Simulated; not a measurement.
# Quasiparticle levels of LiAlO2 (R-3m)

All numbers below come from an electronic-structure code-dev, G0W0@PBE, plasmon-pole screening, soft PAW set, first generation.

Input files:

```yaml
crystal:
  lattice:
    - [1.351, 0.78, 4.567667]
    - [-1.351, 0.78, 4.567667]
    - [0.0, -1.56, 4.567667]
  atoms:
    - { symbol: Al, position: [0.0, 0.0, 0.0] }
    - { symbol: Li, position: [0.5, 0.5, 0.5] }
    - { symbol: O, position: [0.25, 0.25, 0.25] }
    - { symbol: O, position: [0.75, 0.75, 0.75] }
basis:
  precision: f64
  xc_grid: 2
kpoints:
  mp_grid: { grid: [4, 4, 4], shift: [0, 0, 0] }
hamiltonian:
  xc: pbe
  dispersion: none
  pseudopotentials: { kind: paw }
magnetization:
  spin_polarized: false
scf:
  lower_state_search: "off"
  max_iter: 200
  occupations: { method: fixed }
  convergence: { dr2_threshold: "1e-10 eV" }
output: {}
gw:
  n_empty_bands: 186
  ecut_chi: 200
  ecutfock_ratio: 2
  qp_bands: [v8, c2]
  plasmon_pole_fit_frequency: 27.64
```

Linearised quasiparticle energies, zero at the top filled Kohn-Sham level among these points. VB is the top filled band, CB the lowest empty one. The wave cutoff came out at 420 eV.

| k | band | ε_KS (eV) | Σx − Vxc (eV) | Σc (eV) | Z | ε_QP (eV) |
| --- | --- | --- | --- | --- | --- | --- |
| Γ | VB | 0.00 | -5.60 | 3.88 | 0.81 | -1.40 |
| Γ | CB | 6.71 | 5.68 | -3.90 | 0.84 | 8.21 |
| Γ | VB-3 | -0.67 | -5.84 | 3.96 | 0.81 | -2.19 |
| Γ | VB-5 | -5.88 | -7.17 | 4.50 | 0.78 | -7.96 |
| Γ | CB+1 | 8.78 | 5.69 | -4.25 | 0.86 | 10.02 |

The gap (direct at Γ) opens from 6.71 eV to 9.61 eV.

Soft PAW datasets can miss an all-electron G0W0 gap by more than 5 %. The cell is a model at fixed atoms and needn't be the relaxed known crystal. The mesh is coarse, so these are values at the stated settings, not converged ones. Band sums or response are cut, so the gap isn't at its basis limit. The gap is read on the mesh, and the crystal's band edges can lie off it.
